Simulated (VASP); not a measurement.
A VASP 6.6.1 single-point calculation on CaF₂

INCAR

```
ALGO = All
GGA = PE
LREAL = .FALSE.
ENCUT = 520
LCHARG = .FALSE.
NSW = 0
NELM = 120
ISMEAR = -1
IBRION = -1
EDIFF = 1E-7
PREC = Accurate
NBANDS = 19
SIGMA = 0.02
LWAVE = .FALSE.
LASPH = .TRUE.
ISIF = 2
```

KPOINTS

```
KPOINTS created by Atomic Simulation Environment
0
Gamma
8 8 8
0 0 0
```

POSCAR

```
Ca F
 1.0000000000000000
    -0.1368992917000000    2.6914774011000002    2.6914774011000002
     2.6914774011000002   -0.1368992917000000    2.6914774011000002
     2.6914774011000002    2.6914774011000002   -0.1368992917000000
 Ca  F
   1   2
Cartesian
  0.0000000000000000  0.0000000000000000  0.0000000000000000
  1.3316622458171476  1.3316622458171476  1.3316622458171476
  3.9143932646828516  3.9143932646828516  3.9143932646828516
```

The recommended PBE PAW datasets give the neutral cell 24 valence electrons.

Command

```
mpirun -np 1 vasp_std
```

OSZICAR

```
N       E                     dE             d eps       ncg     rms           ort
DAV:   1     0.212118444606E+03    0.21212E+03   -0.14576E+04  1235   0.134E+03
DAV:   2    -0.749780858756E+01   -0.21962E+03   -0.21283E+03  1235   0.346E+02
DAV:   3    -0.182543482480E+02   -0.10757E+02   -0.10709E+02  1235   0.810E+01
DAV:   4    -0.186194850447E+02   -0.36514E+00   -0.36443E+00  1235   0.119E+01
DAV:   5    -0.186218011036E+02   -0.23161E-02   -0.23158E-02  1235   0.109E+00
SDA:   6    -0.149554462608E+02    0.36664E+01   -0.23158E-02  1235   0.133E+02   0.000E+00
CGA:   7    -0.170646488351E+02   -0.21092E+01   -0.20926E+01  1235   0.534E+00  -0.707E-01
CGA:   8    -0.172380230637E+02   -0.17337E+00   -0.17407E+00  1235   0.179E+00  -0.526E-02
CGA:   9    -0.172974429581E+02   -0.59420E-01   -0.60099E-01  1235   0.397E-01  -0.482E-02
CGA:  10    -0.173079368738E+02   -0.10494E-01   -0.10491E-01  1235   0.825E-02   0.938E-04
CGA:  11    -0.173102251762E+02   -0.22883E-02   -0.22888E-02  1235   0.104E-02  -0.995E-05
CGA:  12    -0.173105464319E+02   -0.32126E-03   -0.32194E-03  1235   0.240E-03  -0.886E-05
CGA:  13    -0.173106301825E+02   -0.83751E-04   -0.82745E-04  1235   0.835E-04   0.926E-05
CGA:  14    -0.173106711574E+02   -0.40975E-04   -0.41200E-04  1235   0.340E-04  -0.100E-05
CGA:  15    -0.173106872483E+02   -0.16091E-04   -0.16484E-04  1235   0.150E-04  -0.181E-05
CGA:  16    -0.173106937926E+02   -0.65442E-05   -0.64663E-05  1235   0.691E-05   0.486E-06
CGA:  17    -0.173106981609E+02   -0.43683E-05   -0.46477E-05  1235   0.484E-05  -0.819E-06
CGA:  18    -0.173107004812E+02   -0.23203E-05   -0.23750E-05  1235   0.247E-05  -0.259E-06
CGA:  19    -0.173107014899E+02   -0.10088E-05   -0.98841E-06  1235   0.107E-05   0.361E-06
CGA:  20    -0.173107020842E+02   -0.59425E-06   -0.59530E-06  1235   0.481E-06  -0.895E-08
CGA:  21    -0.173107022839E+02   -0.19974E-06   -0.19902E-06  1235   0.184E-06   0.216E-07
CGA:  22    -0.173107023481E+02   -0.64184E-07   -0.65533E-07  1235   0.627E-07   0.299E-07
   1 F= -.17310702E+02 E0= -.17310702E+02  d E =-.724239E-12
```

From OUTCAR

```
k-points           NKPTS =     65   k-points in BZ     NKDIM =     65   number of bands    NBANDS=     19

   NELECT =      24.0000    total number of electrons

   dimension x,y,z NGX =    28 NGY =   28 NGZ =   28
   dimension x,y,z NGXF=    56 NGYF=   56 NGZF=   56

  energy-cutoff  :      520.00
  volume of cell :       41.97
      direct lattice vectors                 reciprocal lattice vectors
    -0.136899292  2.691477401  2.691477401    -0.172166660  0.181393035  0.181393035
     2.691477401 -0.136899292  2.691477401     0.181393035 -0.172166660  0.181393035
     2.691477401  2.691477401 -0.136899292     0.181393035  0.181393035 -0.172166660

 k-points in reciprocal lattice and weights: KPOINTS created by Atomic Simulation Env
   0.00000000  0.00000000  0.00000000       0.002
   0.12500000 -0.00000000 -0.00000000       0.012
   0.25000000 -0.00000000 -0.00000000       0.012
   0.37500000 -0.00000000 -0.00000000       0.012
   0.50000000 -0.00000000 -0.00000000       0.006
   0.12500000  0.12500000 -0.00000000       0.012
   0.25000000  0.12500000 -0.00000000       0.023
   0.37500000  0.12500000 -0.00000000       0.023
   ...

 E-fermi :  -0.6632

 k-point     1 :       0.0000    0.0000    0.0000
  band No.  band energies     occupation
      1     -37.2985      2.00000
      2     -20.9868      2.00000
      3     -20.2989      2.00000
      4     -18.2397      2.00000
      5     -18.2397      2.00000
      6     -18.1920      2.00000
      7      -3.1792      2.00000
      8      -3.1792      2.00000
      9      -3.0526      2.00000
     10      -1.4319      2.00000
     11      -1.3487      2.00000
     12      -1.3487      2.00000
     13       5.9736      0.00000
     14       7.9183      0.00000
     15       7.9183      0.00000
     16       9.7398      0.00000
     17       9.7398      0.00000
     18      10.0685      0.00000
     19      15.0647      0.00000

 k-point     2 :       0.1250   -0.0000   -0.0000
  band No.  band energies     occupation
      1     -37.2946      2.00000
      2     -21.0206      2.00000
      3     -20.3360      2.00000
      4     -18.2434      2.00000
      5     -18.2208      2.00000
      6     -18.1534      2.00000
      7      -3.1081      2.00000
      8      -3.0665      2.00000
      9      -2.9935      2.00000
     10      -1.5419      2.00000
     11      -1.4663      2.00000
     12      -1.4228      2.00000
     13       6.3599      0.00000
     14       7.9133      0.00000
     15       7.9793      0.00000
     16       9.6090      0.00000
     17       9.6893      0.00000
     18      10.0207      0.00000
     19      14.5150      0.00000

 k-point     3 :       0.2500   -0.0000   -0.0000
  band No.  band energies     occupation
      1     -37.2853      2.00000
      2     -21.0820      2.00000
      3     -20.4451      2.00000
      4     -18.2524      2.00000
      5     -18.2393      2.00000
      6     -17.9948      2.00000
      7      -2.9145      2.00000
      8      -2.8630      2.00000
      9      -2.7759      2.00000
     10      -1.8959      2.00000
     11      -1.6198      2.00000
     12      -1.6166      2.00000
     13       7.2592      0.00000
     14       7.9052      0.00000
     15       8.1223      0.00000
     16       9.3727      0.00000
     17       9.5707      0.00000
     18       9.9347      0.00000
     19      13.3672      0.00000

 ...

  Total        0.0516500      0.0516500      0.0516500      0.4121722      0.4121722      0.4121722
  in kB        1.9718496      1.9718496      1.9718496     15.7355490     15.7355490     15.7355490
  external PRESSURE =       1.9718496 kB  Pullay stress =       0.0000000 kB

 POSITION                                       TOTAL-FORCE (eV/Angst)
 -----------------------------------------------------------------------------------
      0.00000      0.00000      0.00000        -0.000000      0.000000      0.000000
      1.33166      1.33166      1.33166         0.010918      0.010918      0.010918
      3.91439      3.91439      3.91439        -0.010918     -0.010918     -0.010918
 -----------------------------------------------------------------------------------
    total drift:                                0.000000      0.000000      0.000000

  FREE ENERGIE OF THE ION-ELECTRON SYSTEM (eV)
  ---------------------------------------------------
  free  energy   TOTEN  =       -17.3107023481 eV

  energy  without entropy=      -17.3107023481  energy(sigma->0) =      -17.31070235
```

It converged. Results: gap between bands v and c on the k mesh 7.11 eV; least direct gap on the k mesh 7.32 eV; pressure 0.2 GPa; largest force 0.02 eV/Å. Band v is the last that the valence electrons fill when counted band by band, and c is the next.

On sound settings PBE gives a gap of 7.11 eV on its mesh and a pressure of 0.2 GPa for the intended cell.

The run took about 41 s on one core of a shared host (Intel Xeon Platinum 8488C) and held 0.23 GiB at most.
